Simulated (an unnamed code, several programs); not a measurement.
RbBr built on the wurtzite prototype (it has left that coordination), relaxed with r2SCAN in the unnamed code (plane waves, PAW): it is hexagonal, P6_3/mmc (No. 194); a = 5.890 Å, c = 6.870 Å in the conventional setting, 51.61 Å³ an atom. Rb is surrounded by 5 Br at 3.40–3.44 Å; Br is surrounded by 5 Rb at 3.40–3.44 Å. The cell was then scaled with its shape and fractional coordinates held, which makes it stiffer than a relaxed compression. Values at 0 K without nuclear motion; spin polarisation is off, and the phase may be a hypothetical one.

```
V (Å³/atom)  E (meV/atom)
     48.510          7.14
     51.606          0.00
     53.154          1.34
     54.702          5.26
```

(1) Pass a cubic E = c₀ + c₁u + c₂u² + c₃u³, with u = V − 51.993 Å³, through these points.

(2) Where is the minimum, and what bulk modulus follows?

(3) Predict the energy and the pressure at the withheld volume, 50.058 Å³.

Answers

(1) c₀ = 0.06, c₁ = +0.410, c₂ = 0.620, c₃ = -0.0234 (meV and Å³).

(2) dE/du = 0 at u = -0.325, so V₀ = 51.67 Å³. B = V₀ d²E/dV² = 51.67 × (2c₂ + 6c₃u) = 51.67 × 1.285 = 66 meV/Å³, and 1 meV/Å³ is 0.16022 GPa: 11 GPa. A third-order Birch-Murnaghan fit to all five points gives 51.66 Å³ and 11 GPa.

(3) With u = -1.935: E ≈ 1.76 meV and P = −dE/dV ≈ +0.36 GPa. The run gives 1.73 meV and, from its stress, +0.36 GPa.

Run times: 5 of the runs behind this (r2SCAN single point; inputs of 4 atoms) took 5 to 5.5 s of wall time each (median 5.4 s), on 2 threads of Arm Neoverse V2. Launch command: `dft run input.yaml --threads 2 --pin off --max-ram 2764MiB --backend cpu --events-out ev --progress --plain --runs-dir out`. The hosts were shared with other jobs. The unnamed code was a development build.
